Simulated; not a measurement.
# NiTe2: a single-point run

The task is a single-point run on NiTe2. The structure is shown as the input types it. The cell is built on a prototype (fluorite) and needn't be the phase found in nature.

Program: an electronic-structure code. Level of theory: density functional or hybrid calculation with the settings of its input, plane waves (as first typed). These are calculated values, not measurements.

1 further run of the same task is left out (it didn't finish).

## Step 1: The starting structure

The structure is cubic, space group Fm-3m (No. 225). The conventional cell has a = 6.545 Å, b = 6.545 Å, c = 6.545 Å, α = 90.00°, β = 90.00°, γ = 90.00°. Around Ni (site symmetry m-3m) lie 8 Te at 2.83 Å. Te (site symmetry -43m) has 4 Ni at 2.83 Å as nearest neighbours.

Structure file:

```
Ni Te
1.0
     0.00000    3.27272    3.27272
     3.27272    0.00000    3.27272
     3.27272    3.27272    0.00000
Ni Te
1 2
Direct
  0.00000 0.00000 0.00000
  0.25000 0.25000 0.25000
  0.75000 0.75000 0.75000
```

## Step 2: Running it

File input.yaml:

```yaml
crystal:
  lattice:
    - [0.0, 3.2727162563, 3.2727162563]
    - [3.2727162563, 0.0, 3.2727162563]
    - [3.2727162563, 3.2727162563, 0.0]
  atoms:
    - { symbol: Ni, position: [0.0, 0.0, 0.0] }
    - { symbol: Te, position: [0.25, 0.25, 0.25] }
    - { symbol: Te, position: [0.75, 0.75, 0.75] }
kpoints:
  mp_grid: { grid: [2, 4, 6] }
hamiltonian:
  xc: pbe
scf:
  occupations: { method: fermi_dirac, width: 0.02 }
  n_extra_bands: 4
output:
  forces: true
  stress: true
  eigenvalues: true
```

On the command line:

```sh
$ dft run input.yaml --threads 4 --pin off --max-ram 3686MiB --backend cpu --events-out ev --progress --plain --runs-dir out
```

What happens when this is run?

The program finished normally, with warnings (symmetry narrowed by mesh). Its log warns: «crystal.symmetry: narrowed to the stabiliser of the k-point mesh — unitary ops 48 → 4; excluded 44 operations that carry a point of the 2×4×6 mesh (shift [0, 0 ...»

Look at the input: kpoints.mp_grid.grid is [2, 4, 6]. The mesh doesn't respect the lattice's symmetry: fewer operations survive, and spurious anisotropy appears.

Run again and compare: set kpoints.mp_grid.grid to [6, 6, 6].

Run times: of two timed runs behind this (inputs of 3 atoms), the shorter took 1.4 s of wall time and the longer 2 s, on 4 threads of Arm Neoverse N1. For example: PBE single point, 1.4 s. The hosts were shared, and the program was a development build.
